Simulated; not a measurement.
Energy ranking of Ho₄Pd structures

Level of theory: DFT PBE, scalar-relativistic, plane waves, PAW, and for the lanthanide a 4f-in-core norm-conserving potential. All cells share a 690 eV cutoff and Γ-centred k meshes spaced at most about 0.3 Å⁻¹ (about 0.25 or finer for metals, 2π included). No spin polarisation.

The zero of energy is the elements' standard structures at the same level; no fitted shifts are applied.

All energies are static (0 K, no zero-point motion). The comparison covers the computed candidates alone.

Invented guesses were relaxed alike, and ends that match in structure were merged. ΔE counts from the first row. Coordination counts all near atoms (those within 1.25 times the shortest distance at each site; a plus sign parts nearer from farther groups; a slash parts the counts of unlike sites). The ends were matched against large subsets of the Crystallography Open Database and the Materials Project, so a missing match doesn't prove that a structure is unreported.

| # | reached from | type and space group | atoms | Å³/atom | coordination | ΔE (meV/atom) | gap on mesh (eV) | in databases |
| --- | --- | --- | --- | --- | --- | --- | --- | --- |
| 1 | Fe4N type (Pm-3m) | Pm-3m (No. 221) | 5 | 31.9 | Ho 2/12+8, Pd 6 | 0 | 0.00 | no match |
| 2 | Hg4Pt type (Im-3m) | Im-3m (No. 229) | 5 | 30.8 | Ho 2+6, Pd 8 | 180 | 0.00 | no match |
| 3 | random cell | F-43m (No. 216) | 5 | 34.4 | Ho 6+3, Pd 12 | 961 | 0.00 | no match |

The lowest: Space group Pm-3m (No. 221), cubic, a = 5.422 Å. Ho on a site of symmetry 4/mmm has 2 Pd at 2.71 Å and 12 Ho at 3.83 Å; around Ho on a site of symmetry m-3m lie 12 Ho at 3.83 Å; Pd is surrounded by 6 Ho at 2.71 Å. Its energy over the elements is −0.11 eV/atom. A negative formation energy is needed for stability but isn't enough: competing phases decide. An observed structure of this formula, if there is one, may be missing.

```cif
data_structure
_symmetry_space_group_name_H-M 'Pm-3m'
_symmetry_Int_Tables_number 221
_cell_length_a 5.4217
_cell_length_b 5.4217
_cell_length_c 5.4217
_cell_angle_alpha 90.000
_cell_angle_beta 90.000
_cell_angle_gamma 90.000
_cell_volume 159.37
loop_
_atom_site_label
_atom_site_type_symbol
_atom_site_symmetry_multiplicity
_atom_site_Wyckoff_symbol
_atom_site_fract_x
_atom_site_fract_y
_atom_site_fract_z
_atom_site_occupancy
Ho1 Ho 3 c 0.00000 0.50000 0.50000 1
Ho2 Ho 1 a 0.00000 0.00000 0.00000 1
Pd1 Pd 1 b 0.50000 0.50000 0.50000 1
```

The second: Space group Im-3m (No. 229), cubic, a = 6.750 Å. Ho is surrounded by 2 Pd at 2.92 Å and 6 Ho at 3.38 Å; Pd is surrounded by 8 Ho at 2.92 Å. Counting all near atoms, the first has Ho 2/12+8, Pd 6 and the second has Ho 2+6, Pd 8. Cells relaxed within their symmetry can be saddle points.

```cif
data_structure
_symmetry_space_group_name_H-M 'P 1'
_symmetry_Int_Tables_number 1
_cell_length_a 5.8457
_cell_length_b 5.8457
_cell_length_c 5.8457
_cell_angle_alpha 109.471
_cell_angle_beta 109.471
_cell_angle_gamma 109.471
_cell_volume 153.78
loop_
_atom_site_label
_atom_site_type_symbol
_atom_site_fract_x
_atom_site_fract_y
_atom_site_fract_z
_atom_site_occupancy
Ho1 Ho 0.00000 0.00000 0.50000 1
Ho2 Ho 0.50000 0.00000 0.00000 1
Ho3 Ho 0.00000 0.50000 0.00000 1
Ho4 Ho 0.50000 0.50000 0.50000 1
Pd1 Pd 0.00000 0.00000 0.00000 1
```

Some types were kept out of the candidates beforehand, so the set may lack a known form.

The lanthanide is trivalent by construction, without f bands, f moments or other valences. The reference runs of the other elements, and any phases without the lanthanide, used 420 eV, which shifts energies against them by under 10 meV/atom. The lanthanide's reference is the lowest of its hcp, dhcp and fcc cells.
